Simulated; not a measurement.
# A defect in a wire: Au wire along [100], 4 atoms a period, Ti in place of one Au, part 2 of 4

Wanted: the relaxed defect and the transmission past it, beside the channels of the perfect wire.

DFT PBE, plane waves, PAW; relaxation of a wire's period (the session's first sound run).

So far. Step 2 (The relaxed wire): The cell's length comes to 2.729 Å with spin left out. That is -34 % against the start, more than a small adjustment. 6 contacts a cell pass between under 1.1 and over 1.27 times the sum of covalent radii, so the wire has rearranged from the shape that names it.

### Step 3. The wire at its relaxed period

This step: DFT PBE, plane waves, PAW; channels and complex bands of a perfect wire.

At the relaxed period the Bloch states of the perfect wire are found at each energy: those that move forward count the open channels, and those that decay describe how a disturbance dies away inside the wire itself. An energy step of 0.035 eV is under the 0.039 eV that the program asks for its thermal average at 300 K.

input.yaml

```yaml
crystal:
  lattice:
    - [8.88, 0.0, 0.0]
    - [0.0, 8.88, 0.0]
    - [0.0, 0.0, 2.7289396378]
  atoms:
    - { symbol: Au, position: [0.359563243, 0.359563243, 0.0] }
    - { symbol: Au, position: [0.640436757, 0.640436757, 0.0] }
    - { symbol: Au, position: [0.359563243, 0.640436757, 0.5] }
    - { symbol: Au, position: [0.640436757, 0.359563243, 0.5] }
kpoints:
  mp_grid: { grid: [1, 1, 30] }
scf:
  occupations: { method: fermi_dirac, width: 0.05 }
hamiltonian:
  xc: pbe
output:
  transmission:
    e_range: [-1.26, 1.26]
    de: 0.035
    kmesh: [1, 1]
    reduced_basis: true
    leads: [[0, 0]]
basis:
  ecutwfc: "350 eV"
```

Started as:

```
> dft run input.yaml --threads 4 --pin off --max-ram 16384MiB --backend cpu --events-out ev --progress --plain --runs-dir out
```

Numbers of over 12 decimals in the logs are rounded to 6 here.

The program printed:

```text
Warning: basis.ecutwfc = 350 eV is below the records' recommended 420 eV, and the density's cutoff is lower with it unless basis.ecutrho_ratio is high enough to keep the records' density cutoff: compare with a run at a higher cutoff
[...]
Crystal: 4 atoms, lattice volume = 215.189 Å³
Basis set: ecut = 350 eV, 3185 PW (Γ)
Bands: 46, of which v1, the nominal top of the filled ones, is band 38 counted from 1 (37 counted from 0)
Symmetry: 16 space group operations
[...]
k-points: 16 of 30
[...]
SCF iter   1: F=—  HF=-52594.474042 eV  |F-HF|=—  |Δ(HF+E_count)|=         —  Δρ=2.23e-3  dr2=1.45e-2  ethr=1.77e-3  ⟨swp⟩=6.5  Hψ=2978  notcnv=0  defer=3
[...]
SCF iter   7: F=-52594.477970 eV  HF=-52594.477970 eV  |F-HF|=2.75e-8  |Δ(HF+E_count)|=   1.17e-7  Δρ=4.01e-6  dr2=4.09e-8  ethr=1.32e-10  ⟨swp⟩=10.2  Hψ=2310  notcnv=0
SCF 1 converged in 7 iterations: F = -52594.477970 eV  dr2 = 4.09e-8
[...]
transmission: 4 of 24 steps passed
transmission: 8 of 24 steps passed
[...]
transmission: 24 of 24 steps passed
SCF converged after 7 iterations
Free energy (F): -52594.477970 eV
[...]
Internal energy: -52594.469222 eV  (E = F + TS)
E sigma→0 (E₀):  -52594.473596 eV
Entropy (-TS):   -0.008749 eV (-2.187 meV/atom)
Fermi energy:    2.926609 eV
[...]
--- Band table (eV; the first three rows and the last of 16) ---
  k-point 0: bands = [... 34 lower, 1.4330, 1.5060, 1.5060, 1.6572, 1.6857, 3.4091, 4.2121, 4.3950, ... 4 higher]
  k-point 1: bands = [... 34 lower, 1.4599, 1.4943, 1.4943, 1.6157, 1.6299, 3.4352, 4.2863, 4.4541, ... 4 higher]
  k-point 2: bands = [... 34 lower, 1.4008, 1.4822, 1.5037, 1.5875, 1.5875, 3.5118, 4.4909, 4.6206, ... 4 higher]
  k-point 15: bands = [... 34 lower, 1.6263, 1.6263, 4.8477, 4.8477, 6.0704, 6.0704, 7.4310, 7.4310, ... 4 higher]
--- Transmission ---
  basis      : 577 plane waves across, 4 finite elements along
  points     : 1, standing for a mesh of 1 x 1
  filling    : by the input's occupations and mesh, since the crystals that have channels conduct as metals do. If one of these is a semiconductor, that mesh has misplaced its level
  energies   : 73 from -1.260000 to 1.260000 eV about the Fermi level, 0.035000 eV apart; the leads are filled to 0.000000 eV, and channels, transmission and decay are at 0.000000 eV
  crystal 0  : Au4, at the sites [0, 0], period 2.7289 Å: whole cells are its period
    offset         : up to 0.0000 Å between an atom of the period and one for which it stands
    filled         : 41.0 meV over the level at which it is neutral
    channels       : 3.000000e0 a spin
    conductance    : 2.9477e14 S/m² at 300 K; may be off by some 0.0 % by where its bands' edges are placed, 0.0 % from the distance to neutral
```

It took 52 s on 4 threads of Arm Neoverse V2, shared host; peak memory 1.2 GiB.

In the SCF lines HF is the Harris–Foulkes energy and dr2 the Hartree energy of the density residual, in eV; the loop may stop once dr2 is under the threshold and the program's other checks hold. Hψ counts applications of the Hamiltonian.

This step gave:

```yaml
energy_at_zero_smearing: -52594.4736 eV
channels_at_the_energy_nearest_the_fermi_level_one_spin: 3
conductance_of_the_lead_as_this_run_defines_it: 3.000 G₀
band_gap: 0 eV
```

Table of open channels of the lead, one spin by energy, zero at the Fermi level:

energy (eV), open channels of the lead, one spin and a bar from the least value:
```
    -1.26       4.00 ##############################
    -1.19       3.00 
    -1.12       3.00 
    -1.05       3.00 
    -0.98       3.00 
    -0.91       3.00 
    -0.84       3.00 
    -0.77       3.00 
    -0.70       3.00 
    -0.63       3.00 
    -0.59       3.00 
    -0.53       3.00 
    -0.46       3.00 
    -0.39       3.00 
    -0.32       3.00 
    -0.24       3.00 
    -0.17       3.00 
    -0.10       3.00 
    -0.04       3.00 
     0.00       3.00 
     0.04       3.00 
     0.10       3.00 
     0.17       3.00 
     0.24       3.00 
     0.32       3.00 
     0.39       3.00 
     0.46       3.00 
     0.53       4.00 ##############################
     0.59       4.00 ##############################
     0.63       4.00 ##############################
     0.70       4.00 ##############################
     0.77       4.00 ##############################
     0.84       4.00 ##############################
     0.91       4.00 ##############################
     0.98       4.00 ##############################
     1.05       4.00 ##############################
     1.12       4.00 ##############################
     1.19       4.00 ##############################
     1.26       4.00 ##############################
```

The slowest values at each energy, most degenerate partners merged, listed up to 1.5 1/Å. Table of Im kz of the slowest decaying states by energy, zero at the Fermi level:

| energy (eV) | decay 1 (Å⁻¹) | decay 2 (Å⁻¹) | decay 3 (Å⁻¹) | decay 4 (Å⁻¹) |
| --- | --- | --- | --- | --- |
| -1.26 | 0.0369 | 0.0892 | 0.182 | 0.356 |
| -1.16 | 0.0913 | 0.121 | 0.171 | 0.226 |
| -1.05 | 0.132 | 0.162 | 0.227 | 0.260 |
| -0.94 | 0.159 | 0.191 | 0.275 | 0.286 |
| -0.84 | 0.179 | 0.213 | 0.309 | 0.319 |
| -0.77 | 0.189 | 0.224 | 0.321 | 0.347 |
| -0.67 | 0.202 | 0.238 | 0.338 | 0.389 |
| -0.56 | 0.212 | 0.250 | 0.353 | 0.409 |
| -0.46 | 0.220 | 0.258 | 0.366 | 0.395 |
| -0.35 | 0.226 | 0.265 | 0.377 | 0.380 |
| -0.24 | 0.230 | 0.269 | 0.361 | 0.387 |
| -0.14 | 0.232 | 0.272 | 0.340 | 0.396 |
| -0.04 | 0.232 | 0.273 | 0.316 | 0.403 |
| 0.00 | 0.232 | 0.274 | 0.306 | 0.405 |
| 0.04 | 0.231 | 0.273 | 0.297 | 0.407 |
| 0.14 | 0.229 | 0.264 | 0.272 | 0.413 |
| 0.24 | 0.223 | 0.226 | 0.269 | 0.418 |
| 0.35 | 0.169 | 0.220 | 0.265 | 0.423 |
| 0.46 | 0.0774 | 0.213 | 0.259 | 0.426 |
| 0.56 | 0.205 | 0.251 | 0.429 | 0.576 |
| 0.67 | 0.194 | 0.242 | 0.431 | 0.584 |
| 0.77 | 0.181 | 0.231 | 0.432 | 0.593 |
| 0.84 | 0.171 | 0.222 | 0.433 | 0.599 |
| 0.94 | 0.152 | 0.207 | 0.433 | 0.607 |
| 1.05 | 0.129 | 0.188 | 0.433 | 0.616 |
| 1.16 | 0.0978 | 0.166 | 0.432 | 0.624 |
| 1.26 | 0.0433 | 0.138 | 0.431 | 0.632 |

By hand: the program gives 2.9477 × 10^14 S/m² over the cell's cross-section of 78.85 Å² = 7.885 × 10^-19 m², so one cell conducts 2.324 × 10^-4 S. Divided by G0 = 2e²/h = 7.748 × 10^-5 S this is 3.00 G0, a resistance of 4.30 kΩ.

At the computed energy nearest the Fermi level there are 3 channels a spin, and the thermal average gives 3.00 G₀.

### Step 4. Relaxing the junction

This step: DFT PBE, plane waves, PAW; relaxation of a junction in a wire, ends held.

System of this step: Au wire along [100], 4 atoms a period, Ti in place of one Au. The cell holds 28 atoms: 27 Au and 1 Ti. Its edges and angles: a = 8.880 Å, b = 8.880 Å, c = 19.103 Å, α = 90.0°, β = 90.0°, γ = 90.0°. Regions: held atoms, 16 atoms (16 Au); free atoms, 12 atoms (11 Au and 1 Ti). Vacuum lies along a and b. The structure's axis is c.

12 atoms at the defect are free to relax, while 16 stay where the perfect wire has them, so that the ends still repeat as a lead. The cutoff is set under the files' recommended one to save time.

input.yaml

```yaml
crystal:
  lattice:
    - [8.88, 0.0, 0.0]
    - [0.0, 8.88, 0.0]
    - [0.0, 0.0, 19.1025774643]
  atoms:
    - { symbol: Au, position: [0.359563243, 0.359563243, 0.0] }
    - { symbol: Au, position: [0.640436757, 0.640436757, 0.0] }
    - { symbol: Au, position: [0.359563243, 0.640436757, 0.071428571] }
    - { symbol: Au, position: [0.640436757, 0.359563243, 0.071428571] }
    - { symbol: Au, position: [0.359563243, 0.359563243, 0.142857143] }
    - { symbol: Au, position: [0.640436757, 0.640436757, 0.142857143] }
    - { symbol: Au, position: [0.359563243, 0.640436757, 0.214285714] }
    - { symbol: Au, position: [0.640436757, 0.359563243, 0.214285714] }
    - { symbol: Au, position: [0.359563243, 0.359563243, 0.285714286] }
    - { symbol: Au, position: [0.640436757, 0.640436757, 0.285714286] }
    - { symbol: Au, position: [0.359563243, 0.640436757, 0.357142857] }
    - { symbol: Au, position: [0.640436757, 0.359563243, 0.357142857] }
    - { symbol: Au, position: [0.359563243, 0.359563243, 0.428571429] }
    - { symbol: Au, position: [0.640436757, 0.640436757, 0.428571429] }
    - { symbol: Au, position: [0.359563243, 0.640436757, 0.5] }
    - { symbol: Ti, position: [0.640436757, 0.359563243, 0.5], spin: 2.0 }
    - { symbol: Au, position: [0.359563243, 0.359563243, 0.571428571] }
    - { symbol: Au, position: [0.640436757, 0.640436757, 0.571428571] }
    - { symbol: Au, position: [0.359563243, 0.640436757, 0.642857143] }
    - { symbol: Au, position: [0.640436757, 0.359563243, 0.642857143] }
    - { symbol: Au, position: [0.359563243, 0.359563243, 0.714285714] }
    - { symbol: Au, position: [0.640436757, 0.640436757, 0.714285714] }
    - { symbol: Au, position: [0.359563243, 0.640436757, 0.785714286] }
    - { symbol: Au, position: [0.640436757, 0.359563243, 0.785714286] }
    - { symbol: Au, position: [0.359563243, 0.359563243, 0.857142857] }
    - { symbol: Au, position: [0.640436757, 0.640436757, 0.857142857] }
    - { symbol: Au, position: [0.359563243, 0.640436757, 0.928571429] }
    - { symbol: Au, position: [0.640436757, 0.359563243, 0.928571429] }
magnetization:
  spin_polarized: true
kpoints:
  mp_grid: { grid: [1, 1, 2] }
scf:
  occupations: { method: fermi_dirac, width: 0.1 }
hamiltonian:
  xc: pbe
relax:
  constraints: [{ sites: [0, 1, 2, 3, 4, 5, 6, 7, 20, 21, 22, 23, 24, 25, 26, 27] }]
  f_tol: 0.06
  max_steps: 35
basis:
  ecutwfc: "350 eV"
```

The program printed:

```text
[...]
Warning: crystal.symmetry: narrowed to the stabiliser of the relax constraints — unitary ops 4 → 2; lowered at sites 8, 9, 20, 21 (the operations that carried what is held of a site onto what its image site leaves free; the constrained walk keeps no symmetry that its constraints do not admit)
[...]
Crystal: 28 atoms, lattice volume = 1506.322 Å³
Basis set: ecut = 350 eV, 22387 PW (Γ), exchange–correlation on 120×120×240 points (8 copies of the dense FFT grid, shifted against one another)
Bands: 317, of which v1, the nominal top of the filled ones, is band 263 counted from 1 (262 counted from 0)
Symmetry: 2 space group operations
k-points: 2
[...]
Starting moments: Σ|m| = 2 μB on 1 of 28 sites
[...]
SCF iter   1: F=—  HF=-357516.523200 eV  |F-HF|=—  |Δ(HF+E_count)|=         —  Δρ=1.65e-2 (↑1.65e-2 ↓1.65e-2)  dr2=1.93e1  dr2_m=8.85e-2  M=1.649 μB ∫|m|=2.106 μB  β_m=0.30  ethr=3.10e-3  ⟨swp⟩=6.0  Hψ=4725  notcnv=0  defer=56
[...]
spin=Collinear: LDOS preconditioning applied to the charge; magnetization (m = ρ↑ − ρ↓) channel mixes plain (no charge-response kernel on spin).
SCF iter   2: F=—  HF=-357512.316071 eV  |F-HF|=—  |Δ(HF+E_count)|=    4.21e0  Δρ=7.68e-3 (↑7.68e-3 ↓7.62e-3)  dr2=3.36e0  dr2_m=6.24e-2  M=1.583 μB ∫|m|=2.063 μB  β_m=0.39  ethr=3.10e-3  ⟨swp⟩=2.2  Hψ=2129  notcnv=0  defer=108
[...]
SCF iter  12: F=-357511.834353 eV  HF=-357511.834372 eV  |F-HF|=1.99e-5  |Δ(HF+E_count)|=   1.85e-6  Δρ=2.32e-5 (↑2.32e-5 ↓1.24e-5)  dr2=2.65e-5  dr2_m=1.56e-6  M=1.393 μB ∫|m|=1.794 μB  ethr=1.71e-8  ⟨swp⟩=2.0  Hψ=4540  notcnv=0
SCF 1 converged in 12 iterations: F = -357511.834353 eV  dr2 = 2.65e-5
[...]
relax step   1: F+E_penalty+E_count = -357511.83435257 eV  Δ(F+E_penalty+E_count) = +0.000e0 eV  max|allowed force component| = 1.027e0 eV/Å  Δτ_max = 0.0000 Å  (12 SCF iters, dr2 threshold 9.00e-5 eV, accepted)
[...]
Starting moments: Σ|m| = 2 μB on 1 of 28 sites; this step starts from the density that it was given
[...]
SCF iter  10: F=-357512.142092 eV  HF=-357512.142109 eV  |F-HF|=1.61e-5  |Δ(HF+E_count)|=   9.65e-6  Δρ=1.51e-5 (↑1.51e-5 ↓1.12e-5)  dr2=1.97e-5  dr2_m=3.96e-7  M=1.059 μB ∫|m|=1.429 μB  ethr=8.37e-9  ⟨swp⟩=2.0  Hψ=3787  notcnv=0
SCF 2 converged in 10 iterations: F = -357512.142092 eV  dr2 = 1.97e-5
[...]
relax step   2: F+E_penalty+E_count = -357512.14209250 eV  Δ(F+E_penalty+E_count) = -3.077e-1 eV  max|allowed force component| = 5.918e-1 eV/Å  Δτ_max = 0.1949 Å  (10 SCF iters, dr2 threshold 6.59e-5 eV, accepted)
SCF iter   1: F=—  HF=-357512.196012 eV  |F-HF|=—  |Δ(HF+E_count)|=         —  Δρ=5.19e-3 (↑5.19e-3 ↓4.00e-3)  dr2=1.97e-1  dr2_m=2.55e-1  M=0.715 μB ∫|m|=1.032 μB  β_m=0.30  ethr=3.05e-4  ⟨swp⟩=4.0  Hψ=3256  notcnv=0  defer=112
[...]
SCF iter  10: F=-357512.333197 eV  HF=-357512.333197 eV  |F-HF|=2.78e-8  |Δ(HF+E_count)|=   3.84e-7  Δρ=3.98e-6 (↑3.98e-6 ↓1.57e-6)  dr2=2.62e-7  dr2_m=7.47e-8  M=0.836 μB ∫|m|=1.163 μB  ethr=2.26e-10  ⟨swp⟩=1.0  Hψ=3528  notcnv=0
SCF 3 converged in 10 iterations: F = -357512.333197 eV  dr2 = 2.62e-7
relax step   3: F+E_penalty+E_count = -357512.33319656 eV  Δ(F+E_penalty+E_count) = -1.911e-1 eV  max|allowed force component| = 3.566e-1 eV/Å  Δτ_max = 0.1948 Å  (10 SCF iters, dr2 threshold 2.19e-5 eV, accepted)
[...]
relax step   4: F+E_penalty+E_count = -357512.51373592 eV  Δ(F+E_penalty+E_count) = -1.805e-1 eV  max|allowed force component| = 2.423e-1 eV/Å  Δτ_max = 0.1950 Å  (11 SCF iters, dr2 threshold 4.22e-5 eV, accepted)
[...]
relax step   5: F+E_penalty+E_count = -357512.65704291 eV  Δ(F+E_penalty+E_count) = -1.433e-1 eV  max|allowed force component| = 1.482e-1 eV/Å  Δτ_max = 0.1947 Å  (12 SCF iters, dr2 threshold 2.13e-5 eV, accepted)
[...]
relax step   6: F+E_penalty+E_count = -357512.75154777 eV  Δ(F+E_penalty+E_count) = -9.450e-2 eV  max|allowed force component| = 8.432e-2 eV/Å  Δτ_max = 0.1991 Å  (11 SCF iters, dr2 threshold 8.23e-6 eV, accepted)
[...]
relax step   7: F+E_penalty+E_count = -357512.79518373 eV  Δ(F+E_penalty+E_count) = -4.364e-2 eV  max|allowed force component| = 5.481e-2 eV/Å  Δτ_max = 0.2000 Å  (13 SCF iters, accepted)
[...]
relax step   8: F+E_penalty+E_count = -357512.82023748 eV  Δ(F+E_penalty+E_count) = -2.505e-2 eV  max|allowed force component| = 5.608e-2 eV/Å  Δτ_max = 0.1982 Å  (13 SCF iters, accepted)
[...]
relax step   9: F+E_penalty+E_count = -357512.82841650 eV  Δ(F+E_penalty+E_count) = -8.179e-3 eV  max|allowed force component| = 4.344e-2 eV/Å  Δτ_max = 0.1359 Å  (12 SCF iters, accepted)
SCF iter   1: F=—  HF=-357512.775844 eV  |F-HF|=—  |Δ(HF+E_count)|=         —  Δρ=2.98e-3 (↑2.98e-3 ↓2.70e-3)  dr2=7.98e-2  dr2_m=8.74e-2  M=-0.024 μB ∫|m|=0.061 μB  β_m=0.65  ethr=1.28e-4  ⟨swp⟩=4.0  Hψ=3468  notcnv=0  defer=109
[...]
SCF iter  11: F=-357512.833702 eV  HF=-357512.833702 eV  |F-HF|=2.76e-8  |Δ(HF+E_count)|=   2.79e-9  Δρ=5.95e-7 (↑5.95e-7 ↓3.94e-7)  dr2=3.40e-8  dr2_m=4.68e-10  M=-0.000 μB ∫|m|=0.000 μB  ethr=4.89e-12  ⟨swp⟩=1.5  Hψ=3525  notcnv=0
[...]
SCF 10 converged in 11 iterations: F = -357512.833702 eV  dr2 = 3.40e-8
relax step  10: F+E_penalty+E_count = -357512.83370176 eV  Δ(F+E_penalty+E_count) = -5.285e-3 eV  max|allowed force component| = 4.181e-2 eV/Å  Δτ_max = 0.1007 Å  (11 SCF iters, accepted)
SCF converged after 11 iterations
Magnetization: -0.0000 μB (262.5000 up, 262.5000 down)
Absolute magnetization: 0.0001 μB (∫|ρ↑−ρ↓|, with the PAW one-centre terms)
[...]
Per-site moments (μB) at R_I (Å): [(1.7200199961205407e-7, 1.125688), (1.7200199941955326e-7, 1.125688), (-1.0767480523027306e-7, 1.125688), (-2.487753797797021e-7, 1.125688), (2.8227184938300996e-7, 1.125688), (2.822718492917196e-7, 1.125688), (-5.858301718446864e-7, 1.125688), (-5.523316732646012e-7, 1.125688), (2.0137879410346073e-8, 1.137629), (2.0137879370431436e-8, 1.137629), (9.693862187335993e-7, 1.111947), ( [...]
Free energy (F): -357512.833702 eV
[...]
Internal energy: -357512.530760 eV  (E = F + TS)
E sigma→0 (E₀):  -357512.682231 eV
Entropy (-TS):   -0.302942 eV (-10.819 meV/atom)
Fermi energy:    2.879856 eV
[...]
--- Forces (eV/Å), atoms counted from 1 ---
  atom   1  Au    -0.02983806     0.01173987     0.00414911
  atom   2  Au    -0.01173987     0.02983806     0.00414911
  atom   3  Au    -0.00852513     0.00852513     0.06127926
  atom   4  Au     0.03057432    -0.03057432    -0.04553750
  atom   5  Au    -0.03484245    -0.02425579     0.15476944
  atom   6  Au     0.02425579     0.03484245     0.15476944
  atom   7  Au     0.02435592    -0.02435592     0.25215084
  atom   8  Au    -0.02943116     0.02943116     0.17557463
  atom   9  Au    -0.03518874    -0.02929985    -0.04180933
  atom  10  Au     0.02929985     0.03518874    -0.04180933
  atom  11  Au    -0.02835665     0.02835665    -0.00050084
  atom  12  Au     0.03894124    -0.03894124    -0.00199883
  atom  13  Au    -0.00453949    -0.03116476     0.03279131
  atom  14  Au     0.03116476     0.00453949     0.03279131
  atom  15  Au     0.00484716    -0.00484716     0.03171001
  atom  16  Ti    -0.02960136     0.02960136     0.02954172
  atom  17  Au     0.03137361    -0.00515128    -0.00091914
  atom  18  Au     0.00515128    -0.03137361    -0.00091914
  atom  19  Au     0.00132409    -0.00132409     0.00102919
  atom  20  Au    -0.00596698     0.00596698     0.03819909
  atom  21  Au     0.05435323     0.00866837    -0.10896758
  atom  22  Au    -0.00866837    -0.05435323    -0.10896758
  atom  23  Au     0.00964600    -0.00964600    -0.24495404
  atom  24  Au    -0.07415263     0.07415263    -0.23934975
  atom  25  Au    -0.03951329    -0.02850575    -0.06472878
  atom  26  Au     0.02850575     0.03951329    -0.06472878
  atom  27  Au    -0.00635940     0.00635940    -0.05502487
  atom  28  Au     0.03285073    -0.03285073     0.04730889
  max |Σ_I F_I| component: 7.98e-5 eV/Å
--- Relaxed structure (10 steps of the walk, 10 accepted, 0 SCFs on fresh bases) ---
  F+E_penalty+E_count = -357512.83370176 eV   max|allowed force component| = 4.181e-2 eV/Å
  atoms:
    - { symbol: Au, position: [0.359563, 0.359563, 0.0] }
    - { symbol: Au, position: [0.640437, 0.640437, 0.0] }
    - { symbol: Au, position: [0.359563, 0.640437, 0.071429] }
    - { symbol: Au, position: [0.640437, 0.359563, 0.071429] }
    - { symbol: Au, position: [0.359563, 0.359563, 0.142857143] }
    - { symbol: Au, position: [0.640437, 0.640437, 0.142857143] }
    - { symbol: Au, position: [0.359563, 0.640437, 0.214286] }
    - { symbol: Au, position: [0.640437, 0.359563, 0.214286] }
    - { symbol: Au, position: [0.364941, 0.360472, 0.287207] }
    - { symbol: Au, position: [0.639528, 0.635059, 0.287207] }
    - { symbol: Au, position: [0.365211, 0.634789, 0.363408] }
    - { symbol: Au, position: [0.611792, 0.388208, 0.377042] }
    - { symbol: Au, position: [0.313882, 0.329016, 0.429991] }
    - { symbol: Au, position: [0.670984, 0.686118, 0.429991] }
    - { symbol: Au, position: [0.310746, 0.689254, 0.499903] }
    - { symbol: Ti, position: [0.511989, 0.488011, 0.500928] }
    - { symbol: Au, position: [0.312747, 0.328068, 0.570831] }
    - { symbol: Au, position: [0.671932, 0.687253, 0.570831] }
    - { symbol: Au, position: [0.365325, 0.634675, 0.636760] }
    - { symbol: Au, position: [0.610395, 0.389605, 0.625541] }
    - { symbol: Au, position: [0.359563, 0.359563, 0.714285714] }
    - { symbol: Au, position: [0.640437, 0.640437, 0.714285714] }
    - { symbol: Au, position: [0.359563, 0.640437, 0.785714] }
    - { symbol: Au, position: [0.640437, 0.359563, 0.785714] }
    - { symbol: Au, position: [0.359563, 0.359563, 0.857143] }
    - { symbol: Au, position: [0.640437, 0.640437, 0.857143] }
    - { symbol: Au, position: [0.359563, 0.640437, 0.928571] }
    - { symbol: Au, position: [0.640437, 0.359563, 0.928571] }
```

Elapsed: 7.8 min, on 4 threads; peak memory 4.9 GiB; 31 min of CPU time.

Relaxation path:

| step | energy less that of the first step (eV) | largest force component (eV/Å) |
| --- | --- | --- |
| 1 | 0.0000 | 1.0268 |
| 2 | -0.3077 | 0.5918 |
| 3 | -0.4988 | 0.3566 |
| 4 | -0.6794 | 0.2423 |
| 5 | -0.8227 | 0.1482 |
| 6 | -0.9172 | 0.0843 |
| 7 | -0.9608 | 0.0548 |
| 8 | -0.9859 | 0.0561 |
| 9 | -0.9941 | 0.0434 |
| 10 | -0.9993 | 0.0418 |

The atoms that moved most (Å):

| atom | dx | dy | dz | length |
| --- | --- | --- | --- | --- |
| Ti16 | -1.141 | 1.141 | 0.018 | 1.613 |
| Au15 | -0.434 | 0.434 | -0.002 | 0.613 |
| Au12 | -0.254 | 0.254 | 0.380 | 0.523 |
| Au20 | -0.267 | 0.267 | -0.331 | 0.502 |
| Au18 | 0.280 | 0.416 | -0.011 | 0.501 |
| Au17 | -0.416 | -0.280 | -0.011 | 0.501 |
| Au14 | 0.271 | 0.406 | 0.027 | 0.489 |
| Au13 | -0.406 | -0.271 | 0.027 | 0.489 |

This step gave:

```
energy at zero smearing : -357512.6822 eV
```

The largest force component on a free atom ends at 0.042 eV/Å, under the limit of 0.06. Ti ends nearest to Au at 2.53 Å, Au at 2.63 Å, Au at 2.63 Å, Au at 2.63 Å, Au at 2.63 Å, Au at 2.68 Å and Au at 2.68 Å. 7 atoms of the wire itself, hydrogen apart, moved by over 0.45 Å, up to 0.61 Å.

(Part 2 of 4 ends here.)

[Logs are printed without paths, hosts, clocks, repeated set-up lines and the standing remarks that a program may print on its own settings, such as how far it seeks lower states.]

[Hosts, paths, dates, database ids (printed as entryN), source tags and the programs' standing remarks are cut or masked in the printed files.]
